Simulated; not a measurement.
# Zn3CdTe4: stable or not

The structure comes from a generated guess, relaxed at this level; another structure or a mixture of phases may lie lower.

Theory: DFT PBE, scalar-relativistic, plane waves, PAW. Cutoff 420 eV, Γ-centred 6×6×2 mesh (8-atom cell), Gaussian smearing of 0.02 eV, no spin polarisation.

Space group P3m1 (No. 156). a = 4.432 Å, b = 4.432 Å, c = 14.649 Å, α = 90.00°, β = 90.00°, γ = 120.00°
```json
{"atom": "Zn", "site": "1b", "symmetry": "3m.", "x": "0.3333", "y": "0.6667", "z": "0.5002"}
{"atom": "Zn", "site": "1c", "symmetry": "3m.", "x": "0.6667", "y": "0.3333", "z": "0.2572"}
{"atom": "Zn", "site": "1c", "symmetry": "3m.", "x": "0.6667", "y": "0.3333", "z": "0.7425"}
{"atom": "Cd", "site": "1b", "symmetry": "3m.", "x": "0.3333", "y": "0.6667", "z": "0.0034"}
{"atom": "Te", "site": "1b", "symmetry": "3m.", "x": "0.3333", "y": "0.6667", "z": "0.1978"}
{"atom": "Te", "site": "1b", "symmetry": "3m.", "x": "0.3333", "y": "0.6667", "z": "0.6834"}
{"atom": "Te", "site": "1c", "symmetry": "3m.", "x": "0.6667", "y": "0.3333", "z": "0.4404"}
{"atom": "Te", "site": "1c", "symmetry": "3m.", "x": "0.6667", "y": "0.3333", "z": "0.9251"}
```

Formation energies are uncorrected and refer to the elements' standard structures at the same level.

Task: These tests were run: energy against the elements; phonons on a 2×2×1 q mesh; elastic tensor. What do they show?

Result:

| test | result |
| --- | --- |
| energy against the elements | −0.446 eV/atom |
| phonons on a 2×2×1 q mesh | no imaginary mode on the mesh |
| elastic tensor | least eigenvalue 16 GPa |

It fails none of these tests. Whether a mixture of other phases lies lower isn't tested here.

These runs have no spin–orbit coupling, which can matter for Te. The reference form of Te is held partly by dispersion forces, which this level lacks. The run for the phonons used a 6×6×2 k mesh. The run for the elastic tensor used a 6×6×2 k mesh.

Wall-clock times, where recorded: PBE single point (8 atoms), 3.2 s; PBE cell relaxation (8 atoms), 6.9 s; PBE elastic-constant run (8 atoms), 5 min; PBE phonon run, 10 min. They ran on 4 threads of Intel Xeon 6975P-C (Granite Rapids). Launch command: `dft run input.yaml --threads 4 --pin off --max-ram 8192MiB --backend cpu --events-out ev --progress --plain --runs-dir out`. The times give a sense of scale, and aren't a controlled comparison. The hosts were shared, and the program was a development build.
